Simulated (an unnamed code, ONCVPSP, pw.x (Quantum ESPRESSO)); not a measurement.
Ce (Z = 58): does the ONCV potential hold in the solid?

ONCVPSP 4.0.1.1 (patched build) input, shortened (lines: element, Z, core and valence counts, functional; n l f; lmax; l rc ep ncon nbas qcut; lloc lpopt rc5 dvloc0; l nproj debl; icmod fcfact rcfact), LDA (Perdew-Wang 92), scalar-relativistic:

```
  Ce 58.00    9    5  -001012      upf
    1    0    2.00
    2    0    2.00
    2    1    6.00
    3    0    2.00
    3    1    6.00
    3    2   10.00
    4    0    2.00
    4    1    6.00
    4    2   10.00
    4    3    1.00
    5    0    2.00
    5    1    6.00
    5    2    1.00
    6    0    2.00
    3
    0    2.75    0.00    4    7    5.30
    1    2.70    0.00    3    6    4.40
    2    2.75    0.00    4    7    3.20
    3    1.65    0.00    3    8   11.60
    4    5    1.60    2.00
    0    2    3.30
    1    2    3.80
    2    2    0.70
    3    2    2.20
    3    3.25    1.20
```

Atomic tests: cutoffs needed: 51 Ha and 56 Ha (the cutoffs (Ha) at which the residual kinetic energy of the hardest occupied pseudo-wave falls to 1 and 0.1 mHa per electron); ghost test: no bound ghost flagged; GHOST(+) flagged for s at 71.4 eV; largest excitation error: +533 meV (all-electron minus pseudo) for 4f0 5s2 5p6 5d1 6s2, out of 4 test configurations.

Crystal test: bcc Ce in pw.x 7.5, no spin, 13³ k-points, Fermi–Dirac smearing 0.01 Ry, cutoffs 130/520 Ry. The reference is all-electron LAPW (unnamed code) with the same functional, mesh and smearing; V0 and B0 come from Birch–Murnaghan fits to the pressures at five volumes. Errors are pseudo minus all-electron; Δ is the rms difference of the E(V) curves that follow from these fits, minima aligned, over ±6 % about the mean V0. Mesh and smearing are coarse, so the numbers serve the comparison and aren't converged zero-temperature values; the lattice is a test structure that the element need not adopt. Spin polarisation and strong correlation are left out, which matters for this element.

All-electron: a0 = 3.625 Å (V0 = 23.82 Å³/atom), B0 = 42.3 GPa.

Question: How far does the potential miss the all-electron equation of state?

Answer: mean pressure error (GPa): -0.13; a0 (Å): 3.621; a0 error (%): -0.11; B0 error (%): -2.7; Δ (meV/atom): 0.8.

```tsv
V (Å³/atom)	P all-electron (GPa)	P pseudo (GPa)
22.821	2.01	1.79
23.421	0.74	0.58
24.022	-0.36	-0.47
24.623	-1.30	-1.38
25.223	-2.11	-2.16
```

Question: At the middle volume, how do free energy and pressure move when the wave cutoff is lowered (ecutrho kept at four times it)?

Answer:

| cutoff (Ry) | shift of F (meV/atom) | shift of P (GPa) |
| --- | --- | --- |
| 58 | +2498.1 | -14.20 |
| 78 | +645.6 | -24.67 |
| 104 | +12.3 | -1.13 |

Input at the middle volume:

```
&control
  calculation='scf', prefix='x', pseudo_dir='./', outdir='./tmp', tstress=.true., disk_io='none'
/
&system
  ibrav=0, nat=1, ntyp=1, ecutwfc=130, ecutrho=520, nbnd=14,
  occupations='smearing', smearing='fd', degauss=0.01
/
&electrons
  conv_thr=1e-09, mixing_beta=0.4, electron_maxstep=70
/
ATOMIC_SPECIES
Ce 1.0 Ce.UPF
CELL_PARAMETERS angstrom
  -1.81767565 1.81767565 1.81767565
  1.81767565 -1.81767565 1.81767565
  1.81767565 1.81767565 -1.81767565
ATOMIC_POSITIONS crystal
Ce 0.0000 0.0000 0.0000
K_POINTS automatic
13 13 13 0 0 0
```

```bash
pw.x < Ce.scf.in > Ce.scf.out
```

Lines of the output:

```
Message from routine setup:
     using ibrav=0 with symmetry is DISCOURAGED, use correct ibrav instead
     lattice parameter (alat)  =       5.9494  a.u.
     unit-cell volume          =     162.1085 (a.u.)^3
     number of electrons       =        12.00
     number of Kohn-Sham states=           14
     kinetic-energy cutoff     =     130.0000  Ry
     charge density cutoff     =     520.0000  Ry
     scf convergence threshold =      1.0E-09
     Exchange-correlation= SLA  PW   NOGX NOGC
     number of k points=    84  Fermi-Dirac smearing, width (Ry)=  0.0100
     iteration #  1     ecut=   130.00 Ry     beta= 0.40
     total energy              =     -82.06353357 Ry
     estimated scf accuracy    <       0.23347460 Ry
     iteration #  2     ecut=   130.00 Ry     beta= 0.40
     total energy              =     -82.07937801 Ry
     estimated scf accuracy    <       0.35199433 Ry
     iteration #  3     ecut=   130.00 Ry     beta= 0.40
     total energy              =     -82.13125679 Ry
     estimated scf accuracy    <       0.02179158 Ry
     iteration #  4     ecut=   130.00 Ry     beta= 0.40
     total energy              =     -82.13612778 Ry
     estimated scf accuracy    <       0.04010679 Ry
     iteration #  5     ecut=   130.00 Ry     beta= 0.40
     total energy              =     -82.13932558 Ry
     estimated scf accuracy    <       0.00063459 Ry
     iteration #  6     ecut=   130.00 Ry     beta= 0.40
     total energy              =     -82.13951160 Ry
     estimated scf accuracy    <       0.00018710 Ry
     iteration #  7     ecut=   130.00 Ry     beta= 0.40
     total energy              =     -82.13950785 Ry
     estimated scf accuracy    <       0.00010160 Ry
     iteration #  8     ecut=   130.00 Ry     beta= 0.40
     total energy              =     -82.13949641 Ry
     estimated scf accuracy    <       0.00005477 Ry
     iteration #  9     ecut=   130.00 Ry     beta= 0.40
     total energy              =     -82.13950191 Ry
     estimated scf accuracy    <       0.00000039 Ry
     iteration # 10     ecut=   130.00 Ry     beta= 0.40
     total energy              =     -82.13950205 Ry
     estimated scf accuracy    <       0.00000002 Ry
     iteration # 11     ecut=   130.00 Ry     beta= 0.40
     total energy              =     -82.13950205 Ry
     estimated scf accuracy    <       0.00000001 Ry
     iteration # 12     ecut=   130.00 Ry     beta= 0.40
     total energy              =     -82.13950205 Ry
     estimated scf accuracy    <          8.9E-09 Ry
     iteration # 13     ecut=   130.00 Ry     beta= 0.40
     the Fermi energy is    17.1035 ev
!    total energy              =     -82.13950205 Ry
     estimated scf accuracy    <          1.5E-10 Ry
     smearing contrib. (-TS)   =      -0.01682808 Ry
     The total energy is F=E-TS. E is the sum of the following terms:
     one-electron contribution =       0.79779887 Ry
     hartree contribution      =       8.03867678 Ry
     xc contribution           =     -14.67625652 Ry
     ewald contribution        =     -76.28289309 Ry
     convergence has been achieved in  13 iterations
          total   stress  (Ry/bohr**3)                   (kbar)     P=       -4.71
     Message from routine punch:
     Nothing written, as per user request (disk_io='none')
```

The run at the middle volume (84 k-points, 13 iterations) took about 44 s on one core of a shared host (AMD EPYC 9R45 96-Core Processor, 96 threads, 376 GiB, load 41).
